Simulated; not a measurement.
Relaxed sheet of LuSeI:

```xyz
3
Lattice="3.9792 0.0000 0.0000 -1.9896 3.4461 0.0000 0.0000 0.0000 32.0000" Properties=species:S:1:pos:R:3 pbc="T T F"
Lu    0.0000    0.0000   16.2361
Se    0.0000    2.2974   17.6941
I     0.0000    2.2974   14.0698
```

Theory: DFT PBE+D3(BJ), scalar-relativistic, plane waves, PAW. Cutoff 420 eV; k points 9×9×1 on the computed 3-atom cell (Γ-centred); Gaussian smearing, width 0.02 eV; no spin polarisation. The sheet is isolated along c (Coulomb cut-off).

Atoms relax at each strain; gaps are the least on the k mesh and, where one was run, the band path; stress is positive in compression. Unstrained, the thickness is 3.624 Å; its gap was read on the k mesh alone and doesn't compare with the rows, so it is left out.

Under strain along x (y held):

```
strain (%)  ΔE (meV/cell)  σxx (N/m)  σyy (N/m)      gap  thickness (Å)
        -2            8.7       1.06       0.35  2.24 eV          3.645
        +2              ?          ?          ?        ?              ?
        +5           49.2      -2.18      -0.91  2.29 eV          3.580
```

Q: Fill in the missing row.

A: ΔE (meV/cell): 8.5, σxx (N/m): -0.96, σyy (N/m): -0.38, gap: 2.34 eV, thickness (Å): 3.606.

Spin-orbit coupling is left out, which matters for the bands of heavy elements. The sheet is a generated trial structure of the 1H type, which may not exist.

The stresses at ±2 % give C11 = 50 N/m along the strain and C12 = 18 N/m across it. The energy's curvature, (ΔE₊ + ΔE₋)/(ε²·A) with A = 13.71 Å², gives 50 N/m for C11.

Wall-clock times with 3 atoms in the input, where recorded: PBE+D3(BJ) cell relaxation, 45 s; PBE+D3(BJ) relaxation (3 runs), 2.8 to 4.5 min each. They ran on 2 threads of Arm Neoverse N1. Launch command: `dft run input.yaml --threads 2 --pin off --max-ram 5632MiB --backend cpu --events-out ev --progress --plain --runs-dir out`. This isn't a like-for-like benchmark. The hosts were shared, and the program was a development build.
